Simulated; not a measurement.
# Pressure against volume in Al₄GaRu₂

The structure comes from a proposed guess, relaxed at this level; another structure or a mixture of phases may lie lower.

The calculation used an electronic-structure code, DFT PBE, scalar-relativistic, plane waves, PAW. Plane waves to 420 eV, a 6×6×8 mesh through Γ for the 7-atom cell and 0.10 eV Gaussian smearing; no spin polarisation.

```
Al Ga Ru
1.0
     3.36976   -3.76554    0.00000
     3.36976    3.76554    0.00000
    -0.23330    0.00000    4.37627
Al Ga Ru
4 1 2
Cartesian
  4.3860 2.3723 1.1207
  2.1202 -2.3723 3.2556
  2.1202 2.3723 3.2556
  4.3860 -2.3723 1.1207
  3.3698 0.0000 0.0000
  5.5867 0.0000 1.0605
  0.9195 0.0000 3.3157
```

The cell was set to several volumes, with shape and atoms relaxed at each where symmetry leaves them free. Pressure is positive in compression, and energies count from the lowest row. No row has a gap on its mesh.

```csv
row,V (Å³/atom),P (GPa),ΔE (meV/atom)
1,13.962,21.37,113.9
2,14.438,?,?
3,14.914,9.02,25.4
4,15.390,4.15,6.0
5,15.866,0.00,0.0
6,16.342,-3.54,5.4
7,16.818,-6.55,20.5
8,17.452,-9.85,53.2
```

Task: Find B = −V·ΔP/ΔV from rows 4 and 6 and from rows 1 and 3, and from the two its slope B′ and its value B0 at zero pressure.

Result: Rows 4 and 6 give −(15.390 + 16.342)/2 × (-3.54 − (4.15))/(16.342 − 15.390) = 128.2 GPa at a mean pressure of 0.31 GPa. Rows 1 and 3 give −(13.962 + 14.914)/2 × (9.02 − (21.37))/(14.914 − 13.962) = 187.3 GPa at a mean pressure of 15.20 GPa. So B′ = (187.3 − 128.2)/(15.20 − (0.31)) = 3.97 and B0 = 128.2 − 3.97 × (0.31) = 127.0 GPa. A third-order Birch–Murnaghan fit to all the energies gives B0 = 127.4 GPa and B′ = 4.3.

Task: Estimate the pressure and energy of row 2.

Result: From row 5, V0 = 15.866 × (1 + (0.00)/127.0) = 15.866 Å³/atom. Murnaghan's form P = (B0/B′)·[(V0/V)^B′ − 1] gives (127.0/3.97) × [(15.866/14.438)^3.97 − 1] = 14.53 GPa; the computed pressure is 14.72 GPa, so the estimate is off by -0.19 GPa. The work of compression from row 3, with the mean of the two pressures, gives ΔE = 25.4 + (14.53 + 9.02)/2 × (14.914 − 14.438)/160.2 × 1000 = 60.4 meV/atom (1 eV/Å³ = 160.2 GPa); the computed value is 60.5 meV/atom.

All volumes keep the k mesh of the relaxed cell. A later test with randomly moved atoms came back to the same energy, though modes that don't fit the test's cell weren't probed.

Wall times with 7 atoms in the input, where recorded: PBE cell relaxation (2 runs), 23 s to 1.7 min each; PBE fixed-volume relaxation (7 runs), 1.7 to 2.1 min each. They ran on one thread of Arm Neoverse V1. Launch command: `dft run input.yaml --threads 1 --pin off --max-ram 2560MiB --backend cpu --events-out ev --progress --plain --runs-dir out`. This isn't a like-for-like benchmark. The hosts were shared, and the program was a development build.
